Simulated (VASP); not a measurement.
# Si: gap renormalisation by electron-phonon coupling, 6 variants

Si, Fd-3m (no. 227), 2 atoms in the cell. PBE, electron-phonon self-energy by perturbation theory (Fan-Migdal and Debye-Waller); PAW potentials Si (PBE set).

| Variation | Zero-point change of the fundamental gap (meV) | Change of the fundamental gap at 300 K (meV) | Gap without the coupling (eV) | Time (s) |
|---|---|---|---|---|
| as recommended | -85.5 | -121.0 | 0.749 | 604 |
| pseudo matrix elements (VDQ) | -85.7 | -121.3 | 0.749 | 604 |
| adiabatic self-energy | -87.0 | -139.3 | 0.749 | 602 |
| five broadenings in one run (0.005 eV shown) | -86.5 | -120.6 | 0.749 | 603 |
| sums over more and more bands in one run (124 bands shown, not converged) | -103.2 | -162.1 | 0.749 | 591 |
| acoustic sum rule applied otherwise | -85.5 | -121.0 | 0.749 | 602 |

Limits: Points of the mesh where the interpolated phonons come out imaginary (near Gamma, with a small supercell) are skipped; the supercell of the potential isn't shown to be converged; the gap is that between points of the mesh, which can miss the true band edges, and the mesh isn't shown to be converged.

## Input of the first row

INCAR.step1:
```
ALGO = Normal
EDIFF = 1E-8
EDIFFG = -0.001
EFERMI = MIDGAP
ENCUT = 320
GGA = PE
IBRION = 2
ISIF = 3
ISMEAR = 0
LASPH = T
LCHARG = F
LREAL = F
LWAVE = F
NELM = 100
NSW = 60
PREC = Accurate
SIGMA = 0.01
```

INCAR.step2:
```
ALGO = Normal
EDIFF = 1E-6
EFERMI = MIDGAP
ELPH_POT_GENERATE = T
ELPH_POT_LATTICE = 0.0000000000 2.7333846027 2.7333846027 2.7333846027 0.0000000000 2.7333846027 2.7333846027 2.7333846027 0.0000000000
ENCUT = 320
GGA = PE
IBRION = 6
ISMEAR = 0
KPAR = 2
LASPH = T
LCHARG = F
LREAL = F
LWAVE = F
NELM = 100
NFREE = 2
NSW = 1
POTIM = 0.015
PREC = Accurate
SIGMA = 0.01
```

INCAR.step3:
```
ALGO = Normal
EDIFF = 1E-8
EFERMI = MIDGAP
ELPH_IGNORE_IMAG_PHONONS = T
ELPH_MODE = RENORM
ELPH_NBANDS = -2
ELPH_SELFEN_DELTA = 0.01
ELPH_SELFEN_TEMPS = 0 100 200 300 400 500 600
ENCUT = 320
GGA = PE
ISMEAR = 0
KPAR = 8
LASPH = T
LCHARG = F
LREAL = F
LWAVE = F
NELM = 100
PREC = Accurate
SIGMA = 0.01
```

KPOINTS.step1:
```
k-points
0
Gamma
  10 10 10
```

KPOINTS.step2:
```
Automatic mesh
0
Gamma
  2 2 2
  0 0 0
```

KPOINTS.step3:
```
k-points
0
Gamma
  6 6 6
```

KPOINTS_ELPH:
```
Automatic mesh
0
Gamma
  6 6 6
  0 0 0
```

POSCAR.step1:
```
Si
1.0
    0.0000000000      2.7218511865      2.7218511865
    2.7218511865      0.0000000000      2.7218511865
    2.7218511865      2.7218511865      0.0000000000
Si
2
Direct
    0.5000000000      0.5000000000      0.5000000000
    0.7500000000      0.7500000000      0.7500000000
```

POSCAR.step2:
```
Si
 1.0000000000000000
     0.0000000000000000    8.2001538081902048    8.2001538081902048
     8.2001538081902048    0.0000000000000000    8.2001538081902048
     8.2001538081902048    8.2001538081902048    0.0000000000000000
 Si
  54
Direct
  0.1666666666666667  0.1666666666666667  0.1666666666666667
  0.1666666666666666  0.1666666666666666  0.4999999999999999
  0.1666666666666666  0.1666666666666666  0.8333333333333334
  0.1666666666666666  0.4999999999999999  0.1666666666666667
  0.1666666666666666  0.4999999999999999  0.4999999999999999
  0.1666666666666663  0.4999999999999996  0.8333333333333337
  0.1666666666666667  0.8333333333333334  0.1666666666666666
  0.1666666666666664  0.8333333333333331  0.5000000000000001
  0.1666666666666667  0.8333333333333333  0.8333333333333333
  0.4999999999999999  0.1666666666666666  0.1666666666666667
  0.4999999999999999  0.1666666666666666  0.4999999999999999
  0.4999999999999996  0.1666666666666663  0.8333333333333337
  0.4999999999999999  0.4999999999999999  0.1666666666666666
  0.4999999999999999  0.4999999999999999  0.4999999999999999
  0.4999999999999999  0.4999999999999999  0.8333333333333331
  0.4999999999999999  0.8333333333333334  0.1666666666666666
  0.4999999999999997  0.8333333333333329  0.5000000000000003
  0.5000000000000002  0.8333333333333335  0.8333333333333330
  0.8333333333333334  0.1666666666666667  0.1666666666666666
  0.8333333333333331  0.1666666666666664  0.5000000000000001
  0.8333333333333333  0.1666666666666667  0.8333333333333333
  0.8333333333333334  0.4999999999999999  0.1666666666666666
  0.8333333333333330  0.4999999999999998  0.5000000000000002
  0.8333333333333335  0.5000000000000002  0.8333333333333330
  0.8333333333333333  0.8333333333333333  0.1666666666666667
  0.8333333333333333  0.8333333333333333  0.5000000000000000
  0.8333333333333333  0.8333333333333333  0.8333333333333333
  0.2500000000000000  0.2500000000000000  0.2500000000000000
  0.2500000000000000  0.2500000000000000  0.5833333333333333
  0.2500000000000000  0.2500000000000000  0.9166666666666667
  0.2500000000000000  0.5833333333333333  0.2500000000000000
  0.2499999999999999  0.5833333333333334  0.5833333333333334
  0.2499999999999998  0.5833333333333330  0.9166666666666670
  0.2500000000000000  0.9166666666666667  0.2500000000000000
  0.2499999999999998  0.9166666666666665  0.5833333333333335
  0.2500000000000001  0.9166666666666666  0.9166666666666666
  0.5833333333333333  0.2500000000000000  0.2500000000000000
  0.5833333333333334  0.2499999999999999  0.5833333333333334
  0.5833333333333330  0.2499999999999998  0.9166666666666670
  0.5833333333333334  0.5833333333333334  0.2499999999999999
  0.5833333333333334  0.5833333333333334  0.5833333333333334
  0.5833333333333334  0.5833333333333334  0.9166666666666666
  0.5833333333333333  0.9166666666666667  0.2500000000000000
  0.5833333333333331  0.9166666666666664  0.5833333333333336
  0.5833333333333336  0.9166666666666669  0.9166666666666664
  0.9166666666666667  0.2500000000000000  0.2500000000000000
  0.9166666666666665  0.2499999999999998  0.5833333333333335
  0.9166666666666666  0.2500000000000001  0.9166666666666666
  0.9166666666666667  0.5833333333333333  0.2500000000000000
  0.9166666666666664  0.5833333333333331  0.5833333333333336
  0.9166666666666669  0.5833333333333336  0.9166666666666664
  0.9166666666666666  0.9166666666666666  0.2500000000000001
  0.9166666666666666  0.9166666666666666  0.5833333333333334
  0.9166666666666666  0.9166666666666666  0.9166666666666666
```

Commands (each step's output is kept before the next begins):
```
cat potpaw_PBE.64/Si/POTCAR > POTCAR
cp INCAR.step1 INCAR
cp KPOINTS.step1 KPOINTS
cp POSCAR.step1 POSCAR
mpirun -np 8 vasp_std > vasp.out
cp CONTCAR POSCAR
cp INCAR.step2 INCAR
cp KPOINTS.step2 KPOINTS
cp POSCAR.step2 POSCAR
mpirun -np 8 vasp_std > vasp.out
cp CONTCAR_ELPH POSCAR
cp INCAR.step3 INCAR
cp KPOINTS.step3 KPOINTS
mpirun -np 8 vasp_std > vasp.out
```

Changes of the last row against the first:
```
(step 3)
+ IFC_ASR = 10
```

VASP 6.6.1 took 604 s on 8 cores (Intel Xeon 6975P-C (Granite Rapids)), a shared host.
